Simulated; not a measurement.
Structure: In4SbN3, ordered on the zincblende lattice (P-43m) with 8 atoms a cell, at its r2SCAN minimum. Space group P-43m (No. 215), cubic; conventional cell a = 5.393 Å, 19.61 Å³ an atom. N has 4 In at 2.26 Å; In has 3 N at 2.26 Å and 1 Sb at 2.62 Å; Sb has 4 In at 2.62 Å.

```cif
data_structure
_symmetry_space_group_name_H-M 'P 1'
_symmetry_Int_Tables_number 1
_cell_length_a 5.3931
_cell_length_b 5.3931
_cell_length_c 5.3931
_cell_angle_alpha 90.000
_cell_angle_beta 90.000
_cell_angle_gamma 90.000
_cell_volume 156.86
loop_
_atom_site_label
_atom_site_type_symbol
_atom_site_fract_x
_atom_site_fract_y
_atom_site_fract_z
_atom_site_occupancy
N1 N 0.50000 0.00000 0.00000 1
In1 In 0.21908 0.78092 0.78092 1
N2 N 0.00000 0.50000 0.00000 1
In2 In 0.78092 0.21908 0.78092 1
N3 N 0.00000 0.00000 0.50000 1
In3 In 0.78092 0.78092 0.21908 1
Sb1 Sb 0.50000 0.50000 0.50000 1
In4 In 0.21908 0.21908 0.21908 1
```

The questions ask for values computed with an electronic-structure code on this geometry. The cell comes from a prototype generator: it can be a known phase or a hypothetical one. No magnetic order is allowed.

(1) Is there a gap with PBE, and of what kind?

(2) Estimate the gap with PBE+SOC on 6×6×6.

(3) Estimate the gap with r2SCAN on 6×6×6.

## Answers

(1) PBE gives no gap: the lowest nominally empty band dips 0.19 eV below the top of the last filled one (its bottom at Γ–R (0.30 of the way from Γ), the top at Γ), so the cell is a metal or semimetal at this level.

(2) PBE+SOC gives no gap: the lowest nominally empty band dips 0.22 eV below the top of the last filled one (its bottom at Γ–R (0.33 of the way from Γ), the top at Γ), so the cell is a metal or semimetal at this level.

(3) r2SCAN gives no gap: the lowest nominally empty band dips 0.14 eV below the top of the last filled one (its bottom at Γ–X (0.33 of the way from Γ), the top at Γ), so the cell is a metal or semimetal at this level.

Only the levels marked +SOC include spin-orbit coupling.

Timing: 5 timed runs behind this (inputs of 8 atoms) took 16 to 64 s of wall time each (median 31 s), on 4 threads of Intel Xeon at 2.5 GHz (Skylake/Cascade Lake). Among them: PBE band structure, 16 s; r2SCAN single point, 19 s; PBE relaxation, 31 s; r2SCAN relaxation, 42 s. Launch command: `dft run input.yaml --threads 4 --pin off --max-ram 6451MiB --backend cpu --events-out ev --progress --plain --runs-dir out`. This isn't a like-for-like benchmark. The hosts were shared with other jobs. The program was a development build.
